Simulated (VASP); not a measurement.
# ZnS: surface energy

ZnS, slab, 20 atoms in the cell. PBE; PAW potentials Zn, S (PBE set).

Crystal: ZnS, P6_3mc; Vacuum (Å): 12; k-point spacing in the plane (1/Å): 0.35; Face: (1 0 0); Atomic planes: 10; Free planes on each face: all; Starting cell: bulk cell relaxed first with the same functional.

## Input

INCAR.step1:
```
PREC = Accurate
ENCUT = 410
EDIFF = 1E-7
ISMEAR = 0
SIGMA = 0.05
LREAL = F
LASPH = T
ALGO = Normal
NELM = 120
LWAVE = F
LCHARG = F
GGA = PE
KPAR = 8
```

INCAR.step2, as INCAR.step1 but for:
```
- KPAR = 8
```

INCAR.step3, as INCAR.step2 but for:
```
+ LVHAR = T
+ LVACPOTAV = T
+ LDIPOL = T
+ IDIPOL = 3
+ DIPOL = 0.5 0.5 0.5
+ IBRION = 2
+ NSW = 80
+ EDIFFG = -0.005
+ ISIF = 2
```

KPOINTS.step1:
```
Automatic mesh
0
Gamma
  5 3 16
  0 0 0
```

KPOINTS.step2:
```
Automatic mesh
0
Gamma
  5 3 1
  0 0 0
```

POSCAR.step1:
```
ZnS
1.0
    3.8440143987      0.0000000000      0.0000000000
    0.0000000000      6.3031835798      0.0000000000
    1.9220071994      0.0000000000      3.3290141218
Zn S
2 2
Direct
    0.6666666700      0.5000000000      0.6666666700
    0.3333333300      0.0000000000      0.3333333300
    0.6666666700      0.8744788021      0.6666666700
    0.3333333300      0.3744788021      0.3333333300
```

POSCAR.step2:
```
ZnS
1.0
    3.8440143987      0.0000000000      0.0000000000
    0.0000000000      6.3031835798      0.0000000000
    0.0000000000      0.0000000000     26.4257278810
Zn S
10 10
Direct
    0.0000000050      0.5000000000      0.2690435408
    0.4999999950      0.0000000000      0.2270514563
    0.5000000050      0.5000000000      0.3950197914
    0.9999999950      0.0000000000      0.3530277070
    0.0000000050      0.5000000000      0.5209960422
    0.4999999950      0.0000000000      0.4790039578
    0.5000000050      0.5000000000      0.6469722930
    0.9999999950      0.0000000000      0.6049802086
    0.0000000050      0.5000000000      0.7729485437
    0.4999999950      0.0000000000      0.7309564592
    0.0000000050      0.8744788021      0.2690435408
    0.4999999950      0.3744788021      0.2270514563
    0.5000000050      0.8744788021      0.3950197914
    0.9999999950      0.3744788021      0.3530277070
    0.0000000050      0.8744788021      0.5209960422
    0.4999999950      0.3744788021      0.4790039578
    0.5000000050      0.8744788021      0.6469722930
    0.9999999950      0.3744788021      0.6049802086
    0.0000000050      0.8744788021      0.7729485437
    0.4999999950      0.3744788021      0.7309564592
```

Commands (each step's output is kept before the next begins):
```
cat potpaw_PBE.64/Zn/POTCAR potpaw_PBE.64/S/POTCAR > POTCAR
cp INCAR.step1 INCAR
cp KPOINTS.step1 KPOINTS
cp POSCAR.step1 POSCAR
mpirun -np 8 vasp_std > vasp.out
rm WAVECAR CHG
cp INCAR.step2 INCAR
cp KPOINTS.step2 KPOINTS
cp POSCAR.step2 POSCAR
mpirun -np 8 vasp_std > vasp.out
rm WAVECAR CHG
cp INCAR.step3 INCAR
mpirun -np 8 vasp_std > vasp.out
```

## Result

- Surface energy (J/m²): 0.38
- Surface energy, atoms not relaxed (J/m²): 0.73

Ionisation potential: 6.00 eV on both faces.

Electron affinity: 3.85 eV on both faces.

Spacings from the top against the bulk: -20.6 %, +2.8 %, -0.6 %.

Limits: The face is cut as in the bulk; no reconstruction is tried; band edges are those on the mesh, and even and odd meshes hold different points.

VASP 6.6.1 took 1162 s on 8 cores (AMD EPYC 9R45 (Zen 5)), a shared host.
